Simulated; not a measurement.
The calculation used DFT PBE, scalar-relativistic, plane waves, PAW. Settings: cutoff 420 eV, Γ-centred meshes spaced at most about 0.3 Å⁻¹ (2π included), Gaussian smearing. No spin polarisation.

Formation energies are uncorrected and refer to the elements' standard structures at the same level. The references include black phosphorus.

These are static total energies at zero pressure. Kohn–Sham gaps at this level usually fall short of measured ones. The reference form of P is held partly by dispersion forces, which this level lacks.

The competitors are the elements and 6 reference phases of this chemical system (from databases or known types: GaP, In3Ga, InGa, InGaP2, InP, InP3), relaxed at the same level; other known phases may be missing.

Q: Find a crystal containing In, Ga and P that lies within 0.1 eV/atom of the hull of database phases or under it, with a gap near 0.6 eV.

A: In3GaP4, space group P-4m2 (No. 115), at -0.273 eV/atom against the elements, with a gap of 0.57 eV on its mesh. Around In on a site of symmetry 2mm lie 4 P at 2.56–2.57 Å; In on a site of symmetry -4m2 has 4 P at 2.56 Å; Ga is surrounded by 4 P at 2.44 Å; around P on its first site lie 4 In at 2.56 Å; 1 more site not described.

```
In Ga P
1.0
     4.12683    0.00000    0.00000
     0.00000    4.12683    0.00000
     0.00000    0.00000   11.73978
In Ga P
3 1 4
Cartesian
  0.0000 0.0000 8.6975
  2.0634 2.0634 0.0000
  0.0000 0.0000 3.0423
  2.0634 2.0634 5.8699
  2.0634 0.0000 10.2183
  0.0000 2.0634 1.5215
  2.0634 0.0000 4.5732
  0.0000 2.0634 7.1665
```

The lowest competing mixture:

```tsv
phase	space group	source	share of atoms	ΔE_f (eV/atom)
GaP	F-43m (No. 216)	Materials Project	0.2500	-0.432
InP	F-43m (No. 216)	Materials Project	0.7500	-0.245
```

The candidate lies 19 meV/atom above it. The candidate matches no cell in the subsets of the Crystallography Open Database and the Materials Project at hand. Such a margin is small enough for a metastable phase. Whether it is a true minimum wasn't tested by phonons. The answer needn't be unique; the calculation gave this one.
